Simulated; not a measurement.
**Two states of Ca2NiO3**

```
CELL_PARAMETERS angstrom
2.39385 2.25915 -0.01463
2.36850 -2.23227 -0.01014
1.56763 0.01911 -10.71475
ATOMIC_POSITIONS crystal
Ni 0.77615 0.74959 0.49315
O 0.19131 0.13588 0.49940
O 0.89762 0.81696 0.31209
Ca 0.30414 0.30601 0.28091
Ca 0.24564 0.15228 0.72041
O 0.72047 0.72110 0.67588
```

Level: r2SCAN, with U_eff = 4.77 eV on Ni d (all-electron-ortho-atomic projectors); 500 eV; 6×6×2 (shifted by 0.5, 0.5, 0 steps) mesh; cold occupations (width 0.0147 eV); the program, fixed geometry.

State A: no moments (no spin polarisation). State B: Ni1 up (collinear spin).

Task: Which state is lower, and how do they differ?

Result: State B is lower by 269.7 meV an atom at zero smearing.

| state | free energy (meV/atom) | largest moment in a small sphere (μB) | net moment (μB/cell) | gap on mesh (eV) | pressure (GPa) | largest force (eV/Å) |
| --- | --- | --- | --- | --- | --- | --- |
| A | 269.7 | 0.00 | 0.00 | metal | -1.6 | 2.57 |
| B | 0.0 | 1.65 | 1.89 | metal | 1.4 | 3.00 |

Origin: a cell with some sites substituted, so it need not be a known compound. Caveats: another magnetic order, which this cell may not hold, can open a gap; the k mesh is coarse if the cell is a metal; atoms or cell far from equilibrium.

Of two timed runs behind this (inputs of 6 atoms), the shorter took 4.1 min of wall time and the longer 6.8 min, on one thread (processor not recorded). The program was a development build.
